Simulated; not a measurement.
# Ga2AsP: the band gap up the ladder of functionals

The task here is to estimate one member of a computed series from the others.

Program: an electronic-structure code. PAW datasets, plane waves. Values at 0 K without nuclear motion; spin polarisation is off, and the phase may be a hypothetical one.

## Starting point

The cell was relaxed beforehand with r2SCAN.

Space group Pmn2_1 (No. 31), orthorhombic; conventional cell a = 3.932 Å, b = 7.863 Å, c = 5.551 Å, 21.45 Å³ an atom. Around P lie 4 Ga at 2.36–2.38 Å; around Ga lie 3 P at 2.37–2.38 Å and 1 As at 2.45 Å; around As lie 4 Ga at 2.43–2.45 Å; around Ga lie 1 P at 2.36 Å and 3 As at 2.43–2.45 Å.

Coordinates:

Space group Pmn2_1 (No. 31). a = 3.932 Å, b = 7.863 Å, c = 5.551 Å, α = 90.00°, β = 90.00°, γ = 90.00°
```json
{"atom": "P", "site": "2a", "symmetry": "m..", "x": "0.0000", "y": "0.3789", "z": "0.0001"}
{"atom": "Ga", "site": "2a", "symmetry": "m..", "x": "0.5000", "y": "0.3815", "z": "0.2419"}
{"atom": "As", "site": "2a", "symmetry": "m..", "x": "0.0000", "y": "0.8715", "z": "0.9998"}
{"atom": "Ga", "site": "2a", "symmetry": "m..", "x": "0.5000", "y": "0.8681", "z": "0.2583"}
```

Set-up of the first run:

Contents of input.yaml:

```yaml
crystal:
  lattice:
    - [3.931657012, 0.0, 0.0]
    - [0.0, 7.8625377983, 0.0]
    - [0.0, 0.0, 5.5514746501]
  atoms:
    - { symbol: P, position: [0.0, 0.3789304982, 6.64985e-05] }
    - { symbol: Ga, position: [0.5, 0.3815159764, 0.241901185] }
    - { symbol: P, position: [0.5, 0.6210695018, 0.5000664985] }
    - { symbol: Ga, position: [0.0, 0.6184840236, 0.741901185] }
    - { symbol: As, position: [0.0, 0.8715428762, -0.000226769] }
    - { symbol: Ga, position: [0.5, 0.8681409932, 0.2582590855] }
    - { symbol: As, position: [0.5, 0.1284571238, 0.499773231] }
    - { symbol: Ga, position: [0.0, 0.1318590068, 0.7582590855] }
kpoints:
  mp_grid: { grid: [6, 4, 6] }
  band_path:
    path:
      - [[0.0, 0.0, 0.0], [0.5, 0.0, 0.0], [0.5, 0.5, 0.0], [0.0, 0.5, 0.0], [0.0, 0.0, 0.0], [0.0, 0.0, 0.5], [0.5, 0.0, 0.5], [0.5, 0.5, 0.5], [0.0, 0.5, 0.5], [0.0, 0.0, 0.5]]
      - [[0.5, 0.0, 0.0], [0.5, 0.0, 0.5]]
      - [[0.0, 0.5, 0.0], [0.0, 0.5, 0.5]]
      - [[0.5, 0.5, 0.0], [0.5, 0.5, 0.5]]
    npoints: 10
hamiltonian:
  xc: pbe
scf:
  occupations: { method: fermi_dirac, width: 0.02 }
  n_extra_bands: 6
output:
  forces: true
  stress: true
  eigenvalues: true
  write_density: true
  write_potential: true
  elf: true
  volumetric_format: npy
```

Run with:

```bash
$ dft run input.yaml --threads 4 --pin off --max-ram 6451MiB --backend cpu --events-out ev --progress --plain --runs-dir out
```

Steps of the session up to this table: Band structure with PBE; r2SCAN; HSE06 at the same geometry; PBE+SOC; PBE0 at the same geometry.

One of the session's tables, all rows but one given; the rest of the session is left out.

```
  level  gap (eV)
    PBE      1.06
 r2SCAN      1.58
  HSE06         ?
PBE+SOC      1.01
   PBE0      2.64
```

**Question.** Estimate the row for HSE06.

The run gave: gap (eV): 2.01. In the column «gap (eV)» it lies between r2SCAN (1.58) and PBE0 (2.64).

Meshes: PBE 6×4×6, r2SCAN 6×4×6, HSE06 4×2×4, PBE+SOC 6×4×6, PBE0 4×2×4

What this shows: The gap runs from 1.01 eV (PBE+SOC) to 2.64 eV (PBE0). PBE reaches 53 % of the HSE06 value, and r2SCAN 79 %. PBE0 lies 0.63 eV above HSE06, which differs from it by screening the long-range exchange.

To keep in mind: Warnings in the runs' records: stress exchange threshold loose, stress scf threshold loose.

Time and hardware: 5 timed runs behind this (inputs of 8 atoms) took 23 s to 2.2 min of wall time each (median 1.9 min), on 4 threads of Arm Neoverse V2. Among them: r2SCAN single point, 23 s; PBE band structure, 30 s; PBE0 single point, 2.2 min; HSE06 single point, 2.2 min. This isn't a like-for-like benchmark. The hosts were shared, so the times are rough. The program was a development build.
